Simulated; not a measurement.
Two free-standing sheets computed with a PAW code: SiS₂ (1T monolayer, relaxed with r2SCAN, a = 3.288 Å); TiS₂ (1T monolayer, relaxed with r2SCAN, a = 3.425 Å). Levels count from the vacuum; they are Kohn-Sham or hybrid levels of free sheets, without interface dipoles, strain from stacking or quasiparticle shifts. No spin polarisation and no zero-point or thermal terms; whether a cell exists isn't addressed.

```
 level  SiS2 valence top (eV)  SiS2 conduction bottom (eV)  TiS2 valence top (eV)  TiS2 conduction bottom (eV)
r2SCAN                  -6.78                        -4.99                  -6.12                        -5.77
 HSE06                  -7.09                        -4.80                  -6.35                        -5.51
  PBE0                  -7.45                        -4.45                  -6.67                        -5.17
```

**Work out the band offsets of the pair with HSE06.** Valence offset: -6.35 − (-7.09) = 0.74 eV, with TiS₂ on top. Conduction offset: |-4.80 − (-5.51)| = 0.71 eV, with TiS₂ lower.

**Which type of alignment is that, and where do carriers collect?** Type I: both edges of TiS₂ lie inside the gap of SiS₂, so electrons and holes collect in TiS₂. All levels in the table give this type.

**What is the lattice mismatch?** (3.425 − 3.288)/3.288 = +4.2 %, so a stack forms a moiré pattern or strains both layers.

**Do the edges of SiS₂ straddle the water redox levels at pH 0, −4.44 and −5.67 eV?** The conduction bottom, -4.80 eV, lies 0.36 eV below H⁺/H₂, and the valence top, -7.09 eV, 1.42 eV below O₂/H₂O: no.

Where an edge lies off the special points, it is a point of the mesh or the k point where a search put PBE's edge or least direct gap, reused for the other functionals, whose own edges may lie a little apart.

The meshes of the hybrids are coarse, so their gaps aren't converged to the digits shown.

Timing: 12 timed runs behind this (inputs of 3 atoms) needed 3 to 27 s of wall time each (median 7.5 s), on 2 threads of AMD EPYC 7R13 (Zen 3), plus one NVIDIA H100 GPU for 8 of the runs. Among them: PBE band structure (2 runs), 3 to 3.7 s each on 2 threads; r2SCAN single point (2 runs), 7 to 8 s each on 2 threads; PBE relaxation (2 runs), 4.9 to 15 s each on one NVIDIA H100 GPU, with 2 threads; HSE06 single point (2 runs), 16 to 27 s each on one NVIDIA H100 GPU, with 2 threads. The times give a sense of scale, and aren't a controlled comparison. The hosts were shared with other jobs. The program was a development build.
